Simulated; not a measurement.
# YbSb (CsCl type): equation of state

An exercise on one series of results from a longer session: the logs are not shown, and one member is left open.

Computed with an electronic-structure code (DFT PBE+U (U_eff = 6 eV on Yb 4f), scalar-relativistic, plane waves, PAW, unless a step's input says otherwise).

3 further runs of the same task are left out: 1 for a known fault of the program, 2 that didn't finish. Runs told in other sessions of the task aren't counted.

### The structure to begin with

It takes space group Pm-3m (No. 221, cubic). The conventional cell has a = 3.871 Å, b = 3.871 Å, c = 3.871 Å, α = 90.00°, β = 90.00°, γ = 90.00°. Yb (site symmetry m-3m) has 8 Sb at 3.35 Å in its first shell of neighbours. Sb (site symmetry m-3m) is surrounded by 8 Yb at 3.35 Å.

Structure file:

```
CELL_PARAMETERS angstrom
3.87106 0.00000 0.00000
0.00000 3.87106 0.00000
0.00000 0.00000 3.87106
ATOMIC_POSITIONS crystal
Yb 0.00000 0.00000 0.00000
Sb 0.50000 0.50000 0.50000
```

An earlier run at PBE+U (U_eff = 6 eV on Yb 4f) left this cell at 29.004 Å³/atom and 0.00 GPa (8×8×8 mesh).

Volume factors to run: 0.980, 1.020, 0.960, 1.040, 1.070, 1.100, 0.945.

The first run:

Input file input.yaml:

```yaml
crystal:
  lattice:
    - [3.8450825321, 0.0, 0.0]
    - [0.0, 3.8450825321, 0.0]
    - [0.0, 0.0, 3.8450825321]
  atoms:
    - { symbol: Yb, position: [0.0, 0.0, 0.0], spin: 0.05 }
    - { symbol: Sb, position: [0.5, 0.5, 0.5] }
basis:
  ecutwfc: 420
  ecutrho_ratio: 4
kpoints:
  mp_grid: { grid: [8, 8, 8] }
hamiltonian:
  xc: pbe
  hubbard:
    sites:
      - { species: Yb, l: f, u_eff: 6.0, starting_ns: start.occupation_matrices }
    ns_hold: { iters: 6 }
scf:
  occupations: { method: gaussian, width: 0.05 }
  lower_state_search: "off"
output:
  forces: true
  stress: true
  eigenvalues: true
  populations: true
  hubbard: { sites: [{ species: Yb, l: f }] }
magnetization:
  spin_polarized: true
```

start.occupation_matrices holds the open shells' occupation matrices from the neighbouring geometry.

Command:

```
dft run input.yaml --threads 2 --pin off --max-ram 2662MiB --backend cpu --events-out ev --progress --plain --runs-dir out
```

Steps of the session up to this table: At 0.980 of the relaxed volume; At 1.020 of the relaxed volume; Volume × 0.960; Volume × 1.040; Scaling the volume by 1.070; Scaling the volume by 1.100; Scaling the volume by 0.945.

One table of the session follows, with a row left open; its other results are not shown here.

It belongs to the step «Energy and pressure against volume». 

| volume (Å³/atom) | energy (meV/atom) | pressure (GPa) |
| --- | --- | --- |
| 27.409 | 12.60 | 2.68 |
| 27.844 | ? | ? |
| 28.424 | 1.56 | 0.89 |
| 29.004 | 0.00 | 0.00 |
| 29.584 | 1.48 | -0.79 |
| 30.164 | 5.68 | -1.51 |
| 31.034 | 16.54 | -2.47 |
| 31.905 | 32.19 | -3.29 |

Estimate the missing values for volume (Å³/atom) = 27.844.

Worked estimate for «energy (meV/atom)». A straight line through the neighbours (27.409, 12.60) and (28.424, 1.56) gives 12.60 + (1.56 − 12.60) × (27.844 − 27.409) / (28.424 − 27.409) = 7.87; a parabola fitted to 3 rows on both sides gives 6.57.

The run gave: energy (meV/atom): 6.47; pressure (GPa): 1.87. In «energy (meV/atom)» the line misses by +1.40 and the parabola by +0.10.

Caveats from the session: Warnings in the runs' records: seeded moment not kept, filled band counts differ across k points, stability check not made.

Cost: 8 of the runs behind this (inputs of 2 atoms) needed 3.2 to 9.4 s of wall time each (median 3.4 s), on 2 threads of Intel Xeon 6975P-C (Granite Rapids). The hosts were shared, and the program was a development build.
